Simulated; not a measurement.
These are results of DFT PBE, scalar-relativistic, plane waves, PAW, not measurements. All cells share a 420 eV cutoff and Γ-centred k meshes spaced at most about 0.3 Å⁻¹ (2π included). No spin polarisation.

Temperature and zero-point effects are left out.

Problem. Which of these relaxed structures of Be3Te2S is the lowest in energy?
A. Space group Cc (No. 9), monoclinic, a = 6.613 Å, b = 11.455 Å, c = 6.600 Å, β = 109.3°. Be on its first site has 1 S at 2.13 Å and 3 Te at 2.42–2.44 Å; Be on its second site has 2 S at 2.15–2.20 Å and 2 Te at 2.45–2.48 Å; Te on its first site is surrounded by 4 Be at 2.42–2.45 Å; S is surrounded by 4 Be at 2.13–2.20 Å; 2 more sites not described.
B. Space group P3m1 (No. 156), trigonal, a = 3.838 Å, c = 9.370 Å. Be on its first site is surrounded by 3 S at 2.29 Å and 1 Te at 2.45 Å; Be on its second site has 1 S at 2.10 Å and 3 Te at 2.40 Å; Te on its first site has 4 Be at 2.39–2.45 Å; around S lie 1 Be at 2.10 Å and 3 Be at 2.29 Å; 2 more sites not described.
C. Space group I-4m2 (No. 119), tetragonal, a = 3.833 Å, c = 16.154 Å. Be on a site of symmetry 2mm has 2 S at 2.21 Å and 2 Te at 2.42 Å; around Be on a site of symmetry -4m2 lie 4 Te at 2.41 Å; Te is surrounded by 4 Be at 2.41–2.42 Å; S is surrounded by 4 Be at 2.21 Å.

Solution. A. The next of these, C, lies 27 meV/atom higher. Counting S or Te atoms around Be (for each partner element, those within 1.25 times its shortest distance or 1.15 times the sum of covalent radii, where it is the nearest in units of that sum or under 1.3): A has Be 4; C has Be 4; B has Be 4. All come from invented guesses. The lowest form computed isn't among them: it has Te and S ordered on wurtzite sites, space group Cmc2_1 (No. 36), 19.7 Å³/atom and lies 5 meV/atom below the best shown.

These runs have no spin–orbit coupling, which can matter for Te. Cells relaxed within their symmetry can be saddle points. Some types were kept out of the candidates beforehand, so the set may lack a known form.
